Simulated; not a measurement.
Molecular dynamics on a 2×2×2 supercell (16 atoms) of CuI (zincblende), relaxed with r2SCAN. Forces come from PBEsol in a plane-wave code: constant energy and volume (NVE), velocities drawn at 1700 K, steps of 2 fs. Spin polarisation is off, nuclei are classical, and the run is far too short for thermal averages.

```yaml
crystal:
  lattice:
    - [0.0, 6.0240582224, 6.0240582224]
    - [6.0240582224, 0.0, 6.0240582224]
    - [6.0240582224, 6.0240582224, 0.0]
  atoms:
    - { symbol: Cu, position: [0.0, 0.0, 0.0] }
    - { symbol: I, position: [0.125, 0.125, 0.125] }
    - { symbol: Cu, position: [0.0, 0.0, 0.5] }
    - { symbol: I, position: [0.125, 0.125, 0.625] }
    - { symbol: Cu, position: [0.0, 0.5, 0.0] }
    - { symbol: I, position: [0.125, 0.625, 0.125] }
    - { symbol: Cu, position: [0.0, 0.5, 0.5] }
    - { symbol: I, position: [0.125, 0.625, 0.625] }
    - { symbol: Cu, position: [0.5, 0.0, 0.0] }
    - { symbol: I, position: [0.625, 0.125, 0.125] }
    - { symbol: Cu, position: [0.5, 0.0, 0.5] }
    - { symbol: I, position: [0.625, 0.125, 0.625] }
    - { symbol: Cu, position: [0.5, 0.5, 0.0] }
    - { symbol: I, position: [0.625, 0.625, 0.125] }
    - { symbol: Cu, position: [0.5, 0.5, 0.5] }
    - { symbol: I, position: [0.625, 0.625, 0.625] }
kpoints:
  mp_grid: { grid: [2, 2, 2] }
hamiltonian:
  xc: pbesol
scf:
  occupations: { method: fermi_dirac, width: 0.146 }
md:
  ensemble: nve
  temperature: 1700
  timestep: 2.0
  n_steps: 30
  initial_velocities: maxwell_boltzmann
  seed: 9470
```

Run as `dft run input.yaml --threads 4 --pin off --max-ram 3686MiB --backend cpu --events-out ev --progress --plain --runs-dir out`. It ended after 7.6 min on 4 threads of Arm Neoverse N1, with other jobs on the host, load about 1.0 per core; peak host memory 2.1 GiB.

```tsv
step	t (fs)	T (K)	free energy F from step 0 (meV/atom)	kinetic energy (meV/atom)	largest force (eV/Å)
0	0	1700	0.0	206.0	0.00
1	2	1697	0.4	205.6	0.09
2	4	1687	1.5	204.5	0.20
3	6	1671	3.5	202.5	0.32
4	8	1649	6.2	199.8	0.46
5	10	1619	9.8	196.2	0.62
6	12	1582	14.2	191.8	0.80
7	14	1539	19.5	186.5	1.00
8	16	1489	25.6	180.4	1.22
9	18	1432	32.5	173.5	1.46
10	20	1369	40.1	165.9	1.72
11	22	1301	48.3	157.7	2.00
12	24	1229	57.1	149.0	2.27
13	26	1155	66.1	140.0	2.55
14	28	1080	75.2	130.8	2.82
15	30	1006	84.2	121.9	3.06
16	32	935	92.8	113.2	3.27
17	34	868	100.8	105.2	3.44
18	36	809	108.0	98.1	3.55
19	38	759	114.2	91.9	3.61
20	40	717	119.2	86.9	3.60
21	42	686	123.0	83.2	3.54
22	44	665	125.5	80.6	3.41
23	46	653	126.9	79.2	3.23
24	48	650	127.3	78.8	3.02
25	50	654	126.8	79.3	2.77
26	52	665	125.5	80.5	2.50
27	54	679	123.7	82.3	2.23
28	56	697	121.5	84.5	1.95
29	58	717	119.1	86.9	1.83
```

The temperature starts at 1700 K, is lowest at step 24 (650 K, 48 fs) and ends at 717 K. The atoms start on their lattice sites with kinetic energy alone, so much of it first passes into potential energy. The conserved energy stays within 0.12 meV an atom. By the last step the atoms have moved 0.30 Å in the root mean square, the drift of the whole cell taken out, 0.59 Å at most. The job's limit cut the run after 29 of 30 steps.

Positions (Å) and forces (eV/Å) at step 29:
```
Cu  -0.077  -0.294   0.275     0.932   1.054  -0.934
I    1.574   1.687   1.674    -0.041  -1.064  -0.581
Cu   2.913   3.097   0.049    -0.065   0.019  -0.231
I    4.465   4.479   1.550    -0.649  -0.436   1.115
Cu   3.037  -0.222   3.170     0.390   0.713  -0.857
I    4.461   1.287   4.472     0.587   1.084   0.639
Cu   6.265   2.925   2.832    -1.055   0.326   0.566
I    7.503   4.489   4.328    -0.875  -0.619   1.348
Cu  -0.077   3.059   2.855     0.109  -0.692   0.925
I    1.307   4.538   4.406     0.289   0.973   0.110
Cu   2.949   6.147   2.757     0.298  -0.286   0.655
I    4.626   7.731   4.799    -0.194  -0.662  -0.689
Cu   3.052   3.417   5.596     0.693  -0.695   0.504
I    4.508   4.452   7.630    -0.679   0.571  -1.603
Cu   6.403   5.838   6.279    -0.959  -0.864  -0.717
I    7.514   7.546   7.427     1.219   0.580  -0.251
```
